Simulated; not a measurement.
An ordered 8-atom cell of Al3GaSb4 on the zincblende lattice (Amm2) at its r2SCAN geometry, run in a plane-wave code at 2 levels of theory. Non-magnetic throughout. Whether this structure exists isn't addressed.

The PBE+SOC input:
```yaml
crystal:
  lattice:
    - [4.3642860483, 0.0, 0.0]
    - [0.0, 4.3616282693, 6.1611587975]
    - [0.0, -4.3616282693, 6.1611587975]
  atoms:
    - { symbol: Al, position: [0.0, 0.0001320104, 0.0001320104] }
    - { symbol: Al, position: [0.5, 0.0004723597, 0.4995642552] }
    - { symbol: Al, position: [0.5, 0.4995642552, 0.0004723597] }
    - { symbol: Ga, position: [0.0, 0.4999636604, 0.4999636604] }
    - { symbol: Sb, position: [0.5, 0.1248869615, 0.1248869615] }
    - { symbol: Sb, position: [0.0, 0.1257137655, 0.6247142962] }
    - { symbol: Sb, position: [0.0, 0.6247142962, 0.1257137655] }
    - { symbol: Sb, position: [0.5, 0.6245526909, 0.6245526909] }
kpoints:
  mp_grid: { grid: [6, 4, 4] }
  band_path:
    path:
      - [0.0, 0.0, 0.0]
      - [0.0, 0.5, 0.5]
      - [0.0, 0.6247111273, 0.3752888727]
      - [0.0, 0.3752888727, -0.3752888727]
      - [0.5, 0.0, 0.0]
      - [0.5, 0.3752888727, -0.3752888727]
      - [0.5, 0.6247111273, 0.3752888727]
      - [0.5, 0.5, 0.5]
      - [0.0, 0.5, 0.0]
      - [-0.002604, 0.0, 0.0]
    npoints: 1
hamiltonian:
  xc: pbe
scf:
  occupations: { method: fermi_dirac, width: 0.02 }
  n_extra_bands: 12
magnetization:
  noncollinear: true
  spin_orbit: true
output:
  forces: true
  stress: true
  eigenvalues: true
  write_density: true
  write_potential: true
  elf: true
  volumetric_format: npy
```

Main results, then, where recorded, the levels near the gap in eV from the Fermi energy (columns number the bands from 0), one row a point of the path (Γ, Y, C₀, Σ₀, Z, A₀, E₀, T, S, (-0.003, 0, 0)):
```
Crystal: 8 atoms, lattice volume = 234.560 Å³
Symmetry: 4 space group operations + 4 with time reversal
Magnetic group: BNS 38.188 (UNI 286)
```
```
Basis set: ecut = 420 eV, 4617 PW (Γ)
Bands: 94, of which v1, the nominal top of the filled ones, is band 82 counted from 1 (81 counted from 0)
k-points: 28 of 96 (time reversal used)
Free energy (F): -31344.520688 eV
Fermi energy:    6.780679 eV
--- Forces (eV/Å), atoms counted from 1 ---
  atom   1  Al      0.00000      0.00000    -0.00938
  atom   2  Al      0.00000    -0.01291    -0.00041
  atom   3  Al      0.00000      0.01291    -0.00041
  atom   4  Ga      0.00000      0.00000      0.00814
  atom   5  Sb      0.00000      0.00000    -0.00041
  atom   6  Sb      0.00000    -0.04345    -0.02964
  atom   7  Sb      0.00000      0.04345    -0.02964
  atom   8  Sb      0.00000      0.00000      0.06175
--- Stress (GPa, compression-positive) ---
        1.377177       0.000000       0.000000
        0.000000       1.364823       0.000000
        0.000000       0.000000       1.354735
  P = ⅓ Tr σ = 1.3656 GPa (13.656 kbar)
```

PBE+SOC gives a direct gap of 0.31 eV at k = (-0.003, 0, 0).

**Question.** Another run on the same cell gave
```
Basis set: ecut = 420 eV, 4617 PW (Γ)
Bands: 47, of which v1, the nominal top of the filled ones, is band 41 counted from 1 (40 counted from 0)
k-points: 9 of 16
hybrid outer 1: dexx = +2.442e-2 eV, tail = 1.19e-4 eV
hybrid outer 2: dexx = +2.187e-6 eV, tail = 3.89e-8 eV, Δε = 2.45e-3 eV, ΔF = 4.93e-3 eV/Å
Free energy (F): -31353.898029 eV
Fermi energy:    6.057943 eV
--- Forces (eV/Å), atoms counted from 1 ---
  atom   1  Al      0.00000      0.00000    -0.04190
  atom   2  Al      0.00000    -0.00992    -0.04266
  atom   3  Al      0.00000      0.00992    -0.04266
  atom   4  Ga      0.00000      0.00000    -0.04679
  atom   5  Sb      0.00000      0.00000      0.03663
  atom   6  Sb      0.00000    -0.01253      0.02504
  atom   7  Sb      0.00000      0.01253      0.02504
  atom   8  Sb      0.00000      0.00000      0.08733
--- Stress (GPa, compression-positive) ---
        0.153829       0.000000       0.000000
        0.000000      -0.014185       0.000000
        0.000000       0.000000      -0.533744
  P = ⅓ Tr σ = -0.1314 GPa (-1.314 kbar)
```
```tsv
band_36	band_37	band_38	band_39	band_40	band_41	band_42	band_43
-1.042	-1.014	-0.014	-0.012	0.000	1.183	1.795	1.920
-1.597	-1.536	-1.511	-1.138	-1.104	2.062	2.285	3.021
-1.655	-1.626	-1.542	-1.460	-0.624	2.436	2.649	2.741
-1.655	-1.626	-1.542	-1.460	-0.624	2.436	2.649	2.741
-3.073	-3.002	-3.000	-1.131	-1.103	2.979	3.129	4.662
-2.457	-1.847	-1.820	-1.233	-1.200	1.799	2.038	2.223
-2.457	-1.847	-1.820	-1.233	-1.200	1.799	2.038	2.223
-2.440	-1.068	-1.046	-1.027	-1.006	1.286	1.764	1.794
-1.868	-0.686	-0.665	-0.571	-0.550	1.892	2.325	2.447
-1.042	-1.014	-0.014	-0.013	0.000	1.183	1.795	1.921
```
Which level of theory gave it?

**Answer.** It is HSE06, judged by the exchange loop and the size of the gap (a near hybrid could fit too), on 4×2×2; the blocks that differ from the first input, but for the band path:
```yaml
kpoints:
  mp_grid: { grid: [4, 2, 2] }
hamiltonian:
  xc: hse06
scf:
  occupations: { method: fixed }
  n_extra_bands: 6
```
(magnetization left out)
HSE06 gives a direct gap of 1.18 eV at Γ. The mean stress is close to zero (-0.1 GPa). The stress of a hybrid is loosely converged here.

Small level splittings and stresses of the hybrids carry the error of their coarser meshes.

Totals of different functionals, or with and without spin-orbit coupling, can't be compared.

Only the levels marked +SOC include spin-orbit coupling.

Timing: 5 timed runs behind this (inputs of 8 atoms) needed 20 s to 1.9 min of wall time each (median 79 s), on 4 threads of Arm Neoverse V2. Among them: PBE band structure, 20 s; PBE relaxation, 29 s; r2SCAN relaxation, 79 s; HSE06 single point, 1.9 min. Launch command: `dft run input.yaml --threads 4 --pin off --max-ram 6451MiB --backend cpu --events-out ev --progress --plain --runs-dir out`. This isn't a like-for-like benchmark. The hosts were shared, so the times are rough. The program was a development build.
